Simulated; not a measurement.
# ThS2: finding the volume of zero pressure

Aim: the volume at which ThS2 has no pressure, by steps in volume from above, with shape and atoms relaxed at each.

Computed with an electronic-structure code (DFT PBE, scalar-relativistic, plane waves, PAW, unless a step's input says otherwise).

### Step 1. The structure to begin with

It takes space group Fm-3m (No. 225, cubic). The conventional cell has a = 7.264 Å, b = 7.264 Å, c = 7.264 Å, α = 90.00°, β = 90.00°, γ = 90.00°. Around Th (site symmetry m-3m) lie 8 S at 3.15 Å. Around S (site symmetry -43m) lie 4 Th at 3.15 Å.

As a file:

```xyz
3
Lattice="0.0000 3.6322 3.6322 3.6322 0.0000 3.6322 3.6322 3.6322 0.0000" Properties=species:S:1:pos:R:3 pbc="T T T"
Th    0.0000    0.0000    0.0000
S     1.8161    1.8161    1.8161
S     5.4483    5.4483    5.4483
```

### Step 2. Coarse mesh, 31.95 Å³/atom

Contents of input.yaml:

```yaml
crystal:
  lattice:
    - [0.0, 3.6322097209, 3.6322097209]
    - [3.6322097209, 0.0, 3.6322097209]
    - [3.6322097209, 3.6322097209, 0.0]
  atoms:
    - { symbol: Th, position: [0.0, 0.0, 0.0] }
    - { symbol: S, position: [0.25, 0.25, 0.25] }
    - { symbol: S, position: [0.75, 0.75, 0.75] }
basis:
  ecutwfc: 420
kpoints:
  mp_grid: { grid: [4, 4, 4] }
hamiltonian:
  xc: pbe
scf:
  occupations: { method: gaussian, width: 0.1 }
output:
  forces: true
  stress: true
  eigenvalues: true
```

Started as:

```sh
> dft run input.yaml --threads 2 --pin off --max-ram 5632MiB --backend cpu --events-out ev --progress --plain --runs-dir out
```

Standard output, cut to the lines that bear on the results:

```text
Warning: RAYON_NUM_THREADS=2 ignored (pool sized by the plan → 2); use --threads N
[...]
Pseudopotentials: kind: paw
Pseudopotential: Th, paw, valence charge 12, recommended cutoff 420 eV (normal), Th.paw
Pseudopotential: S, paw, valence charge 6, recommended cutoff 420 eV (normal), S.paw
Functional definition: PBE
[...]
Crystal: 3 atoms, lattice volume = 95.839 Å³
Basis set: ecut = 420 eV, 1893 PW (Γ), exchange–correlation on 72×72×72 points (8 copies of the dense FFT grid, shifted against one another)
Bands: 16, of which v1, the nominal top of the filled ones, is band 12 counted from 1 (11 counted from 0)
Symmetry: 48 space group operations
Space group: Fm-3m (ITA 225), of the structure as read, at distance tolerance 4.6e-5 Å
k-points: 8 of 64
[...]
SCF iter   1: F=—  HF=-15042.765734 eV  |F-HF|=—  |Δ(HF+E_count)|=         —  Δρ=3.97e-3  dr2=1.42e-2  ethr=1.77e-3  ⟨swp⟩=4.4  Hψ=580  notcnv=0
[...]
SCF iter   6: F=-15042.773093 eV  HF=-15042.773093 eV  |F-HF|=2.92e-7  |Δ(HF+E_count)|=   3.35e-6  Δρ=1.34e-5  dr2=8.94e-8  ethr=4.17e-10  ⟨swp⟩=7.8  Hψ=707  notcnv=0
[...]
SCF converged after 6 iterations
Free energy (F): -15042.773093 eV
[...]
E sigma→0 (E₀):  -15042.773093 eV
Fermi energy:    6.916235 eV
[...]
--- Forces (eV/Å), atoms counted from 1 ---
  atom   1  Th    -0.00000000    -0.00000000    -0.00000000
  atom   2  S      0.00000000     0.00000000     0.00000000
  atom   3  S      0.00000000    -0.00000000    -0.00000000
[...]
--- Stress (GPa, compression-positive) ---
      -13.456965      -0.000000       0.000000
        0.000000     -13.456965       0.000000
        0.000000      -0.000000     -13.456965
  P = ⅓ Tr σ = -13.4570 GPa (-134.570 kbar)
--- Band table (eV; the first three rows and the last of 8) ---
  k-point 0: bands = ["-33.6915", "-11.3689", "-11.3689", "-11.3689", "-5.5126", "-4.2853", "3.2011", "3.2011", "3.2011", "5.6356", "5.6356", "5.6356", "8.3574", "8.3574", "8.3574", "8.3956"]
[...]
```

Wall time 0.69 s (2 threads of Arm Neoverse V1, shared host); peak memory 0.33 GiB.

### Step 3. Coarse mesh, 30.35 Å³/atom

Edit input.yaml of step 2 so:

```diff
@@ -2,5 +2,5 @@
   lattice:
-    - [0.0, 3.6322097209, 3.6322097209]
-    - [3.6322097209, 0.0, 3.6322097209]
-    - [3.6322097209, 3.6322097209, 0.0]
+    - [0.0, 3.5706349489, 3.5706349489]
+    - [3.5706349489, 0.0, 3.5706349489]
+    - [3.5706349489, 3.5706349489, 0.0]
   atoms:
```

Started as:

```sh
> dft run input.yaml --threads 2 --pin off --max-ram 5632MiB --backend cpu --events-out ev --progress --plain --runs-dir out
```

Standard output, cut to the lines that bear on the results:

```text
[...]
SCF converged after 6 iterations
Free energy (F): -15043.154405 eV
[...]
E sigma→0 (E₀):  -15043.154405 eV
Fermi energy:    7.540013 eV
[...]
--- Forces (eV/Å), atoms counted from 1 ---
  atom   1  Th    -0.00000000     0.00000000    -0.00000000
  atom   2  S     -0.00000000    -0.00000000     0.00000000
  atom   3  S     -0.00000000    -0.00000000    -0.00000000
[...]
--- Stress (GPa, compression-positive) ---
      -11.946824       0.000000      -0.000000
       -0.000000     -11.946824       0.000000
       -0.000000      -0.000000     -11.946824
  P = ⅓ Tr σ = -11.9468 GPa (-119.468 kbar)
--- Band table (eV; the first three rows and the last of 8) ---
  k-point 0: bands = ["-32.9164", "-10.6312", "-10.6312", "-10.6312", "-5.1281", "-3.7642", "3.5691", "3.5691", "3.5691", "6.1745", "6.1745", "6.1745", "8.9726", "8.9726", "9.1274", "9.1274"]
[...]
```

Wall time 0.68 s (2 threads of Arm Neoverse V1, shared host); peak memory 0.33 GiB.

### Step 4. Coarse mesh, 28.83 Å³/atom

Edit input.yaml of step 3 so:

```diff
@@ -2,5 +2,5 @@
   lattice:
-    - [0.0, 3.5706349489, 3.5706349489]
-    - [3.5706349489, 0.0, 3.5706349489]
-    - [3.5706349489, 3.5706349489, 0.0]
+    - [0.0, 3.5101040188, 3.5101040188]
+    - [3.5101040188, 0.0, 3.5101040188]
+    - [3.5101040188, 3.5101040188, 0.0]
   atoms:
```

Started as:

```sh
> dft run input.yaml --threads 2 --pin off --max-ram 5632MiB --backend cpu --events-out ev --progress --plain --runs-dir out
```

Standard output, cut to the lines that bear on the results:

```text
[...]
SCF converged after 7 iterations
Free energy (F): -15043.466539 eV
[...]
E sigma→0 (E₀):  -15043.466539 eV
Fermi energy:    8.185931 eV
[...]
--- Forces (eV/Å), atoms counted from 1 ---
  atom   1  Th    -0.00000000     0.00000000    -0.00000000
  atom   2  S      0.00000000    -0.00000000    -0.00000000
  atom   3  S      0.00000000    -0.00000000    -0.00000000
[...]
--- Stress (GPa, compression-positive) ---
       -9.911663      -0.000000       0.000000
        0.000000      -9.911663       0.000000
        0.000000       0.000000      -9.911663
  P = ⅓ Tr σ = -9.9117 GPa (-99.117 kbar)
--- Band table (eV; the first three rows and the last of 8) ---
  k-point 0: bands = ["-32.1092", "-9.8677", "-9.8677", "-9.8677", "-4.7279", "-3.2188", "3.9540", "3.9540", "3.9540", "6.7382", "6.7382", "6.7382", "9.5647", "9.5647", "9.9308", "9.9308"]
[...]
```

Run time: 0.74 s. Hardware: 2 threads of Arm Neoverse V1, shared host; peak memory 0.33 GiB.

### Step 5. Coarse mesh, 27.39 Å³/atom

Edit input.yaml of step 4 so:

```diff
@@ -2,5 +2,5 @@
   lattice:
-    - [0.0, 3.5101040188, 3.5101040188]
-    - [3.5101040188, 0.0, 3.5101040188]
-    - [3.5101040188, 3.5101040188, 0.0]
+    - [0.0, 3.4505992349, 3.4505992349]
+    - [3.4505992349, 0.0, 3.4505992349]
+    - [3.4505992349, 3.4505992349, 0.0]
   atoms:
```

Started as:

```sh
> dft run input.yaml --threads 2 --pin off --max-ram 5632MiB --backend cpu --events-out ev --progress --plain --runs-dir out
```

Standard output, cut to the lines that bear on the results:

```text
[...]
SCF converged after 6 iterations
Free energy (F): -15043.700140 eV
[...]
E sigma→0 (E₀):  -15043.700140 eV
Fermi energy:    8.815631 eV
[...]
--- Forces (eV/Å), atoms counted from 1 ---
  atom   1  Th    -0.00000000    -0.00000000    -0.00000000
  atom   2  S      0.00000000    -0.00000000     0.00000000
  atom   3  S      0.00000000    -0.00000000    -0.00000000
[...]
--- Stress (GPa, compression-positive) ---
       -7.264338       0.000000       0.000000
        0.000000      -7.264338       0.000000
        0.000000       0.000000      -7.264338
  P = ⅓ Tr σ = -7.2643 GPa (-72.643 kbar)
--- Band table (eV; the first three rows and the last of 8) ---
  k-point 0: bands = ["-31.2703", "-9.0791", "-9.0791", "-9.0791", "-4.3108", "-2.6485", "4.3562", "4.3562", "4.3562", "7.3273", "7.3273", "7.3273", "10.1722", "10.1722", "10.7674", "10.7674"]
[...]
```

It took 0.68 s on 2 threads of Arm Neoverse V1, shared host; peak memory 0.32 GiB.

### Step 6. Coarse mesh, 26.02 Å³/atom

Edit input.yaml of step 5 so:

```diff
@@ -2,5 +2,5 @@
   lattice:
-    - [0.0, 3.4505992349, 3.4505992349]
-    - [3.4505992349, 0.0, 3.4505992349]
-    - [3.4505992349, 3.4505992349, 0.0]
+    - [0.0, 3.3921032015, 3.3921032015]
+    - [3.3921032015, 0.0, 3.3921032015]
+    - [3.3921032015, 3.3921032015, 0.0]
   atoms:
```

Started as:

```sh
> dft run input.yaml --threads 2 --pin off --max-ram 5632MiB --backend cpu --events-out ev --progress --plain --runs-dir out
```

Standard output, cut to the lines that bear on the results:

```text
[...]
SCF converged after 6 iterations
Free energy (F): -15043.845420 eV
[...]
E sigma→0 (E₀):  -15043.845420 eV
Fermi energy:    9.470261 eV
[...]
--- Forces (eV/Å), atoms counted from 1 ---
  atom   1  Th    -0.00000000     0.00000000     0.00000000
  atom   2  S     -0.00000000    -0.00000000    -0.00000000
  atom   3  S     -0.00000000     0.00000000    -0.00000000
[...]
--- Stress (GPa, compression-positive) ---
       -3.910580      -0.000000       0.000000
       -0.000000      -3.910580       0.000000
        0.000000       0.000000      -3.910580
  P = ⅓ Tr σ = -3.9106 GPa (-39.106 kbar)
--- Band table (eV; the first three rows and the last of 8) ---
  k-point 0: bands = ["-30.4012", "-8.2667", "-8.2667", "-8.2667", "-3.8750", "-2.0521", "4.7765", "4.7765", "4.7765", "7.9424", "7.9424", "7.9424", "10.7951", "10.7951", "11.6363", "11.6363"]
[...]
```

Wall time 0.67 s (2 threads of Arm Neoverse V1, shared host); peak memory 0.32 GiB.

### Step 7. Coarse mesh, 24.80 Å³/atom

Edit input.yaml of step 6 so:

```diff
@@ -2,5 +2,5 @@
   lattice:
-    - [0.0, 3.3921032015, 3.3921032015]
-    - [3.3921032015, 0.0, 3.3921032015]
-    - [3.3921032015, 3.3921032015, 0.0]
+    - [0.0, 3.3384135798, 3.3384135798]
+    - [3.3384135798, 0.0, 3.3384135798]
+    - [3.3384135798, 3.3384135798, 0.0]
   atoms:
```

Started as:

```sh
> dft run input.yaml --threads 2 --pin off --max-ram 5632MiB --backend cpu --events-out ev --progress --plain --runs-dir out
```

Standard output, cut to the lines that bear on the results:

```text
[...]
SCF converged after 6 iterations
Free energy (F): -15043.892299 eV
[...]
E sigma→0 (E₀):  -15043.892299 eV
Fermi energy:    10.114152 eV
[...]
--- Forces (eV/Å), atoms counted from 1 ---
  atom   1  Th    -0.00000000    -0.00000000     0.00000000
  atom   2  S      0.00000000    -0.00000000     0.00000000
  atom   3  S     -0.00000000    -0.00000000     0.00000000
[...]
--- Stress (GPa, compression-positive) ---
       -0.050323       0.000000       0.000000
       -0.000000      -0.050323      -0.000000
        0.000000      -0.000000      -0.050323
  P = ⅓ Tr σ = -0.0503 GPa (-0.503 kbar)
--- Band table (eV; the first three rows and the last of 8) ---
  k-point 0: bands = ["-29.5630", "-7.4874", "-7.4874", "-7.4874", "-3.4494", "-1.4710", "5.1860", "5.1860", "5.1860", "8.5401", "8.5401", "8.5401", "11.3913", "11.3913", "12.4769", "12.4769"]
[...]
```

It took 0.62 s on 2 threads of Arm Neoverse V1, shared host; peak memory 0.31 GiB.

### Step 8. Fine mesh, 24.80 Å³/atom

Edit input.yaml of step 7 so:

```diff
@@ -12,3 +12,3 @@
 kpoints:
-  mp_grid: { grid: [4, 4, 4] }
+  mp_grid: { grid: [6, 6, 6] }
 hamiltonian:
@@ -16,3 +16,3 @@
 scf:
-  occupations: { method: gaussian, width: 0.1 }
+  occupations: { method: gaussian, width: 0.02 }
 output:
@@ -21 +21,7 @@
   eigenvalues: true
+checkpoint:
+  read: start.run
+  write: ck
+  compress: false
+  write_wavefunctions: false
+  write_every: 100000
```

Started as:

```sh
> dft run input.yaml --threads 2 --pin off --max-ram 5632MiB --backend cpu --events-out ev --progress --plain --runs-dir out
```

Standard output, cut to the lines that bear on the results:

```text
[...]
SCF converged after 3 iterations
Free energy (F): -15043.892160 eV
[...]
E sigma→0 (E₀):  -15043.892160 eV
Fermi energy:    10.091048 eV
[...]
--- Forces (eV/Å), atoms counted from 1 ---
  atom   1  Th    -0.00000000     0.00000000     0.00000000
  atom   2  S      0.00000000     0.00000000    -0.00000000
  atom   3  S      0.00000000    -0.00000000     0.00000000
[...]
--- Stress (GPa, compression-positive) ---
       -0.046296      -0.000000      -0.000000
        0.000000      -0.046296      -0.000000
        0.000000       0.000000      -0.046296
  P = ⅓ Tr σ = -0.0463 GPa (-0.463 kbar)
--- Band table (eV; the first three rows and the last of 16) ---
  k-point 0: bands = ["-29.5631", "-7.4874", "-7.4874", "-7.4874", "-3.4493", "-1.4709", "5.1861", "5.1861", "5.1861", "8.5402", "8.5402", "8.5402", "11.3913", "11.3913", "12.4768", "12.4768"]
[...]
```

Wall time 0.81 s (2 threads of Arm Neoverse V1, shared host); peak memory 0.33 GiB.

start.run is the saved state of the run that this one goes on from; the log says what is read from it.

### Step 9. Fine mesh, 24.71 Å³/atom

Contents of input.yaml:

```yaml
crystal:
  lattice:
    - [0.0, 3.3339564135, 3.3339564135]
    - [3.3339564135, 0.0, 3.3339564135]
    - [3.3339564135, 3.3339564135, 0.0]
  atoms:
    - { symbol: Th, position: [0.0, 0.0, 0.0] }
    - { symbol: S, position: [0.25, 0.25, 0.25] }
    - { symbol: S, position: [0.75, 0.75, 0.75] }
basis:
  ecutwfc: 420
kpoints:
  mp_grid: { grid: [6, 6, 6] }
hamiltonian:
  xc: pbe
scf:
  occupations: { method: gaussian, width: 0.02 }
output:
  forces: true
  stress: true
  eigenvalues: true
```

Started as:

```sh
> dft run input.yaml --threads 2 --pin off --max-ram 5632MiB --backend cpu --events-out ev --progress --plain --runs-dir out
```

Standard output, cut to the lines that bear on the results:

```text
[...]
SCF converged after 6 iterations
Free energy (F): -15043.891921 eV
[...]
E sigma→0 (E₀):  -15043.891921 eV
Fermi energy:    10.143695 eV
[...]
--- Forces (eV/Å), atoms counted from 1 ---
  atom   1  Th    -0.00000000     0.00000000    -0.00000000
  atom   2  S      0.00000000     0.00000000    -0.00000000
  atom   3  S     -0.00000000     0.00000000    -0.00000000
[...]
--- Stress (GPa, compression-positive) ---
        0.311535       0.000000      -0.000000
        0.000000       0.311535       0.000000
       -0.000000       0.000000       0.311535
  P = ⅓ Tr σ = 0.3115 GPa (3.115 kbar)
--- Band table (eV; the first three rows and the last of 16) ---
  k-point 0: bands = ["-29.4918", "-7.4213", "-7.4213", "-7.4213", "-3.4127", "-1.4210", "5.2212", "5.2212", "5.2212", "8.5914", "8.5914", "8.5914", "11.4419", "11.4419", "12.5484", "12.5484"]
[...]
```

Wall time 0.89 s (2 threads of Arm Neoverse V1, shared host); peak memory 0.33 GiB.

### Step 10. Fine mesh, 24.79 Å³/atom

Edit input.yaml of step 9 so:

```diff
@@ -2,5 +2,5 @@
   lattice:
-    - [0.0, 3.3339564135, 3.3339564135]
-    - [3.3339564135, 0.0, 3.3339564135]
-    - [3.3339564135, 3.3339564135, 0.0]
+    - [0.0, 3.3378320244, 3.3378320244]
+    - [3.3378320244, 0.0, 3.3378320244]
+    - [3.3378320244, 3.3378320244, 0.0]
   atoms:
```

Started as:

```sh
> dft run input.yaml --threads 2 --pin off --max-ram 5632MiB --backend cpu --events-out ev --progress --plain --runs-dir out
```

Standard output, cut to the lines that bear on the results:

```text
Warning: RAYON_NUM_THREADS=2 ignored (pool sized by the plan → 2); use --threads N
[...]
[... 4 set-up lines as earlier in the session ...]
[...]
Crystal: 3 atoms, lattice volume = 74.374 Å³
Basis set: ecut = 420 eV, 1459 PW (Γ), exchange–correlation on 64×64×64 points (8 copies of the dense FFT grid, shifted against one another)
Bands: 16, of which v1, the nominal top of the filled ones, is band 12 counted from 1 (11 counted from 0)
[... 1 set-up line as earlier in the session ...]
Space group: Fm-3m (ITA 225), of the structure as read, at distance tolerance 4.2e-5 Å
k-points: 16 of 216
[...]
SCF iter   1: F=—  HF=-15043.888213 eV  |F-HF|=—  |Δ(HF+E_count)|=         —  Δρ=3.66e-3  dr2=3.31e-3  ethr=1.77e-3  ⟨swp⟩=5.7  Hψ=1269  notcnv=0
[...]
SCF iter   6: F=-15043.892168 eV  HF=-15043.892168 eV  |F-HF|=3.51e-10  |Δ(HF+E_count)|=   3.18e-6  Δρ=9.51e-6  dr2=2.76e-8  ethr=4.17e-10  ⟨swp⟩=4.8  Hψ=1339  notcnv=0
[...]
SCF converged after 6 iterations
Free energy (F): -15043.892168 eV
[...]
E sigma→0 (E₀):  -15043.892168 eV
Fermi energy:    10.097924 eV
[...]
--- Forces (eV/Å), atoms counted from 1 ---
  atom   1  Th    -0.00000000     0.00000000     0.00000000
  atom   2  S      0.00000000     0.00000000    -0.00000000
  atom   3  S     -0.00000000    -0.00000000    -0.00000000
[...]
--- Stress (GPa, compression-positive) ---
       -0.000340      -0.000000      -0.000000
        0.000000      -0.000340      -0.000000
       -0.000000       0.000000      -0.000340
  P = ⅓ Tr σ = -0.0003 GPa (-0.003 kbar)
--- Band table (eV; the first three rows and the last of 16) ---
  k-point 0: bands = ["-29.5538", "-7.4789", "-7.4789", "-7.4789", "-3.4445", "-1.4643", "5.1907", "5.1907", "5.1907", "8.5469", "8.5469", "8.5469", "11.3979", "11.3979", "12.4861", "12.4861"]
[...]
```

Wall time 0.87 s (2 threads of Arm Neoverse V1, shared host); peak memory 0.33 GiB.

### Step 11. Pressure against volume

```
 mesh  volume (Å³/atom)  pressure (GPa)  gap on the mesh
4×4×4            31.946          -13.46          2.21 eV
4×4×4            30.349          -11.95          2.36 eV
4×4×4            28.832           -9.91          2.51 eV
4×4×4            27.390           -7.26          2.57 eV
4×4×4            26.021           -3.91          2.58 eV
4×4×4            24.804           -0.05          2.56 eV
6×6×6            24.804           -0.05          2.60 eV
6×6×6            24.705            0.31          2.60 eV
6×6×6            24.791            0.00          2.60 eV
```

### Step 12. What came out

| quantity | value |
| --- | --- |
| relaxed cell (conventional) | a = 6.676 Å, b = 6.676 Å, c = 6.676 Å, α = 90.00°, β = 90.00°, γ = 90.00° |
| volume | 24.79 Å³/atom |
| pressure left | 0.00 GPa |
| gap on the mesh | 2.60 eV |

What this shows: 9 runs bring the pressure to 0.00 GPa, at 78 % of the first volume. These runs have no spin-orbit coupling; with Th it would split and shift bands.
